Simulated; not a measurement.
## Relaxing copper (hcp)

These are results of DFT, revPBE, plane waves (420 eV) with PAW, scalar-relativistic, not measurements. (PAW data from PBE, frozen cores regenerated.)

k-point mesh 14×14×8, Fermi-Dirac smearing 0.1 eV, no spin polarisation. Cell and atoms relax.

Starting structure:

```cif
data_structure
_symmetry_space_group_name_H-M 'P 1'
_symmetry_Int_Tables_number 1
_cell_length_a 2.5562
_cell_length_b 2.5562
_cell_length_c 4.1742
_cell_angle_alpha 90.000
_cell_angle_beta 90.000
_cell_angle_gamma 120.000
_cell_volume 23.62
loop_
_atom_site_label
_atom_site_type_symbol
_atom_site_fract_x
_atom_site_fract_y
_atom_site_fract_z
_atom_site_occupancy
Cu1 Cu 0.33333 0.66667 0.25000 1
Cu2 Cu 0.66667 0.33333 0.75000 1
```

**Question.** What cell does the relaxation end in?

**Answer.** P6_3/mmc with a = 2.588 Å, c = 4.238 Å (c/a = 1.637); 12.29 Å³ per atom against 11.81 at the start (4.1 %).

**Question.** How much energy does the relaxation gain?

**Answer.** 8.2 meV per atom.

The revPBE relaxation behind this (2 atoms in its input) took 13 s on 2 threads (processor not recorded). The program was a development build.
